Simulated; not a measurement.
**YbS, one cell by several methods**

```
CELL_PARAMETERS angstrom
0.00000 2.79035 2.79035
2.79035 0.00000 2.79035
2.79035 2.79035 0.00000
ATOMIC_POSITIONS crystal
Yb 0.00000 0.00000 0.00000
S 0.50000 0.50000 0.50000
```

Atom numbers follow the list: Yb1, S2.

The structure comes from a relaxation in the same program, started in the rocksalt type, and has space group Fm-3m. Whether it is a known phase or the ground state wasn't checked.

Where the f shell is localised, expect the real compound to differ from this run without U.

Spin–orbit coupling is left out, though it moves levels of the heavy atoms by tenths of an eV or more.

Methods: DFT, PBE, PAW with the program's default frozen-core files, scalar-relativistic; DFT, PBE, all-electron LAPW, scalar-relativistic.

For PAW: a Γ-centred 13×13×13 k mesh, Fermi–Dirac smearing of 0.08 eV, cutoff 420 eV, no spin polarisation. LAPW targets a basis error of 1 meV/atom. The runs share mesh, smearing and spin set-up. Plane-wave (PAW) pressures include the program's estimate of the Pulay term.

Stress and pressure are positive in compression.

Levels count from the Fermi level.

PAW results:

```json
{"quantity": "pressure (GPa)", "PAW": "0.03"}
{"quantity": "highest filled level at X (eV)", "PAW": "-0.270"}
{"quantity": "lowest empty level at X (eV)", "PAW": "2.871"}
{"quantity": "highest filled level at Γ (eV)", "PAW": "-0.123"}
{"quantity": "lowest empty level at Γ (eV)", "PAW": "1.270"}
{"quantity": "highest filled level at U (eV)", "PAW": "-0.363"}
{"quantity": "lowest empty level at U (eV)", "PAW": "1.002"}
```

Q: What does LAPW (all electrons) give for the same quantities?

A: 
```tsv
quantity	LAPW
pressure (GPa)	0.06
highest filled level at X (eV)	-0.270
lowest empty level at X (eV)	2.874
highest filled level at Γ (eV)	-0.123
lowest empty level at Γ (eV)	1.271
highest filled level at U (eV)	-0.363
lowest empty level at U (eV)	1.003
```

Of two timed runs behind this (inputs of 2 atoms), the shorter needed 18 s of wall time and the longer 60 s, on one thread of Arm Neoverse V1. Launch command: `dft run input.yaml --threads 1 --pin off --max-ram 2048MiB --backend cpu --events-out ev --progress --plain --runs-dir out`. The hosts were shared with other jobs. The program was a development build.
